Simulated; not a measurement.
All numbers below come from DFT PBE, scalar-relativistic, plane waves, PAW. All cells share a 420 eV cutoff and Γ-centred k meshes spaced at most about 0.3 Å⁻¹ (about 0.25 or finer for metals, 2π included). No spin polarisation.

All energies are static (0 K, no zero-point motion).

Question: Order these relaxed structures of La2Ta2O by energy, lowest first, with the energy over the lowest of them.
A.

Space group P-3m1 (No. 164). a = 3.462 Å, b = 3.462 Å, c = 32.101 Å, α = 90.00°, β = 90.00°, γ = 120.00°
```
atom  site  symmetry       x       y       z
  La    2d       3m. 0.6667  0.3333  0.9507
  La    2d       3m. 0.3333  0.6667  0.8374
  La    2c       3m. 0.0000  0.0000  0.7350
  Ta    2c       3m. 0.0000  0.0000  0.4047
  Ta    2d       3m. 0.6667  0.3333  0.4684
  Ta    2d       3m. 0.3333  0.6667  0.3441
   O    2d       3m. 0.3333  0.6667  0.9086
   O    1a      -3m. 0.0000  0.0000  0.0000
```

B.

Space group P4/nmm:1 (No. 129). a = 3.764 Å, b = 3.764 Å, c = 18.186 Å, α = 90.00°, β = 90.00°, γ = 90.00°
```tsv
atom	site	symmetry	x	y	z
La	2c	4mm	0.0000	0.5000	0.9258
La	2c	4mm	0.0000	0.5000	0.2778
Ta	2c	4mm	0.5000	0.0000	0.3907
Ta	2c	4mm	0.5000	0.0000	0.5413
O	2a	-4m2	0.5000	0.5000	0.0000
```

C.

Space group P-3m1 (No. 164). a = 3.537 Å, b = 3.537 Å, c = 10.175 Å, α = 90.00°, β = 90.00°, γ = 120.00°
```
atom  site  symmetry       x       y       z
  La    2d       3m. 0.3333  0.6667  0.1539
  Ta    2d       3m. 0.6667  0.3333  0.4136
   O    1a      -3m. 0.0000  0.0000  0.0000
```

Answer: B (0 meV/atom), A (110 meV/atom), C (258 meV/atom). Counting La or Ta atoms around O (for each partner element, those within 1.25 times its shortest distance or 1.15 times the sum of covalent radii, where it is the nearest in units of that sum or under 1.3; a slash parts the counts of unlike sites): B has O 4; A has O 4/6; C has O 6. All come from invented guesses.

These runs have no spin–orbit coupling, which can matter for Ta. Cells relaxed within their symmetry can be saddle points. Some candidate types were left out of the draw beforehand, so a known form may be missing.
